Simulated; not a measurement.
Computed with DFT PBE, scalar-relativistic, plane waves, PAW. All cells share a 420 eV cutoff and Γ-centred k meshes spaced at most about 0.3 Å⁻¹ (about 0.25 or finer for metals, 2π included). No spin polarisation in the final relaxations.

All energies are static (0 K, no zero-point motion). All come from trial cells, and lower structures may exist.

Question: Which of these relaxed structures of Ca2SnO3 is the lowest in energy?
A.

Space group Cmmm (No. 65). a = 4.855 Å, b = 11.211 Å, c = 3.728 Å, α = 90.00°, β = 90.00°, γ = 90.00°
```
atom  site  symmetry       x       y       z
  Ca    4j       m2m  0.0000  0.3537  0.5000
  Sn    2a       mmm  0.0000  0.0000  0.0000
   O    2b       mmm  0.5000  0.0000  0.0000
   O    4j       m2m  0.0000  0.1551  0.5000
```

B.

Space group P6/mmm (No. 191). a = 6.057 Å, b = 6.057 Å, c = 3.094 Å, α = 90.00°, β = 90.00°, γ = 120.00°
```tsv
atom	site	symmetry	x	y	z
Ca	2d	-6m2	0.6667	0.3333	0.5000
Sn	1b	6/mmm	0.0000	0.0000	0.5000
O	3f	mmm	0.0000	0.5000	0.0000
```

C.

Space group P6/mmm (No. 191). a = 5.293 Å, b = 5.293 Å, c = 4.356 Å, α = 90.00°, β = 90.00°, γ = 120.00°
```
atom  site  symmetry       x       y       z
  Ca    2c      -6m2  0.3333  0.6667  0.0000
  Sn    1b     6/mmm  0.0000  0.0000  0.5000
   O    2d      -6m2  0.3333  0.6667  0.5000
   O    1a     6/mmm  0.0000  0.0000  0.0000
```

Answer: A. It has space group Cmmm (No. 65); the next, B, with space group P6/mmm (No. 191), lies 0.40 eV/atom higher. Counting O atoms around Ca and Sn (those within 1.25 times the shortest such distance or 1.15 times the sum of covalent radii, 1.27 where that leaves under three; a plus sign parts nearer from farther groups; the shortest distance is added where it exceeds 1.18 times the sum of covalent radii), the lowest has Ca 1+4, Sn 6 from 2.4 Å and the next has Ca 6, Sn 12 from 3.4 Å.

Cells relaxed within their symmetry can be saddle points. Some types were kept out of the candidates beforehand, so the set may lack a known form.

Run times: 3 of the runs behind this (PBE cell relaxation; inputs of 6 atoms) needed 2.3 to 3.6 min of wall time each, on one thread of Intel Xeon at 2.5 GHz (Skylake/Cascade Lake). Launch command: `dft run input.yaml --threads 1 --pin off --max-ram 2560MiB --backend cpu --events-out ev --progress --plain --runs-dir out`. The hosts were shared with other jobs. The program was a development build.
